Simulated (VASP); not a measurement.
# NaH: deformation potentials

NaH, Pm-3m (no. 221), 2 atoms in the cell. PBE, strained cells; PAW potentials Na_pv, H (PBE set).

Relative volume step: 0.01.

## Input

INCAR.step1:
```
PREC = Accurate
ENCUT = 390
EDIFF = 1E-7
ISMEAR = 0
SIGMA = 0.05
ALGO = Normal
LREAL = False
LASPH = True
NELM = 100
LWAVE = False
LCHARG = False
IBRION = 2
NSW = 30
ISIF = 3
EDIFFG = -0.005
KPAR = 4
```

INCAR.step2:
```
PREC = Accurate
ENCUT = 420
EDIFF = 1E-6
ISMEAR = 0
SIGMA = 0.05
ALGO = Normal
LREAL = False
LASPH = True
NELM = 100
LWAVE = False
LCHARG = False
KPAR = 4
```

KPOINTS.step1:
```
k-points
0
Gamma
  8 8 8
```

KPOINTS.step2:
```
Automatic mesh
0
Gamma
  11 11 11
  0 0 0
```

POSCAR.step1:
```
NaH
1.0
    2.9551240000      0.0000000000      0.0000000000
    0.0000000000      2.9551240000      0.0000000000
    0.0000000000      0.0000000000      2.9551240000
Na H
1 1
Direct
    0.0000000000      0.0000000000      0.0000000000
    0.5000000000      0.5000000000      0.5000000000
```

POSCAR.step2:
```
NaH
1.0
    2.9450908259      0.0000000000      0.0000000000
    0.0000000000      2.9450908259      0.0000000000
    0.0000000000      0.0000000000      2.9450908259
Na H
1 1
Direct
    0.0000000000      0.0000000000      0.0000000000
    0.5000000000      0.5000000000      0.5000000000
```

POSCAR.step3:
```
NaH
1.0
    2.9548752527      0.0000000000      0.0000000000
    0.0000000000      2.9548752527      0.0000000000
    0.0000000000      0.0000000000      2.9548752527
Na H
1 1
Direct
    0.0000000000      0.0000000000      0.0000000000
    0.5000000000      0.5000000000      0.5000000000
```

POSCAR.step4:
```
NaH
1.0
    2.9352409503      0.0000000000      0.0000000000
    0.0000000000      2.9352409503      0.0000000000
    0.0000000000      0.0000000000      2.9352409503
Na H
1 1
Direct
    0.0000000000      0.0000000000      0.0000000000
    0.5000000000      0.5000000000      0.5000000000
```

Commands (each step's output is kept before the next begins):
```
cat potpaw_PBE.64/Na_pv/POTCAR potpaw_PBE.64/H/POTCAR > POTCAR
cp INCAR.step1 INCAR
cp KPOINTS.step1 KPOINTS
cp POSCAR.step1 POSCAR
mpirun -np 4 vasp_std > vasp.out
rm WAVECAR CHG
cp INCAR.step2 INCAR
cp KPOINTS.step2 KPOINTS
cp POSCAR.step2 POSCAR
mpirun -np 4 vasp_std > vasp.out
rm WAVECAR CHG
cp POSCAR.step3 POSCAR
mpirun -np 4 vasp_std > vasp.out
rm WAVECAR CHG
cp POSCAR.step4 POSCAR
mpirun -np 4 vasp_std > vasp.out
```

## Result

- Gap against ln V (eV): -0.32
- Direct gap at Γ against ln V (eV): -13.09
- Gap under pressure, all axes scaled alike (meV/GPa): 12.8
- Gap on the mesh run (eV): 1.348
- Modulus for equal scaling of all axes (GPa): 25

VASP 6.6.1 took 7.2 s on 4 cores (Intel Xeon 6975P-C (Granite Rapids)), a shared host.
